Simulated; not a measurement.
**What DFT gives for SnS**

```xyz
2
Lattice="0.0000 2.8159 2.8159 2.8159 0.0000 2.8159 2.8159 2.8159 0.0000" Properties=species:S:1:pos:R:3 pbc="T T T"
Sn    0.0000    0.0000    0.0000
S     2.8159    2.8159    2.8159
```

Level: PBE, no spin polarisation; 420 eV; 8×8×8 Γ-centred mesh; fermi-dirac occupations (width 0.0274 eV); the program, fixed geometry.

**Question.** Is the cell too large or too small?

**Answer.** The pressure is 7.5 GPa (compression positive), so with the atoms held at these fractions the cell would first expand.

**Question.** Which orbitals make up the band edges?

**Answer.** Within 0.7 eV of the edges, the states project mainly on S p (38 %), Sn s (27 %) and Sn p (27 %) below the gap and on Sn p (56 %), S p (19 %) and S s (14 %) above it.

**Question.** Is there a gap, and of what kind?

**Answer.** The gap is 0.27 eV, direct at the points sampled. A semilocal functional usually gives too small a gap.

**Question.** What is the formation energy?

**Answer.** -0.36 eV an atom against the elements' usual phases (free molecules for gases, crystals otherwise, with no correction for O₂ or N₂), so it is bound against them; other compounds may still compete. Relaxing would lower it.

Origin: a known structure type with other elements, at an estimated volume, so it need not be a known compound. Caveats: no spin-orbit coupling, which can shift this gap by tenths of an eV; the mesh misses a band edge that the path finds.

Time and hardware: the run behind this (2 atoms in its input) took 11 s of wall time on one thread (processor not recorded). The program was a development build.
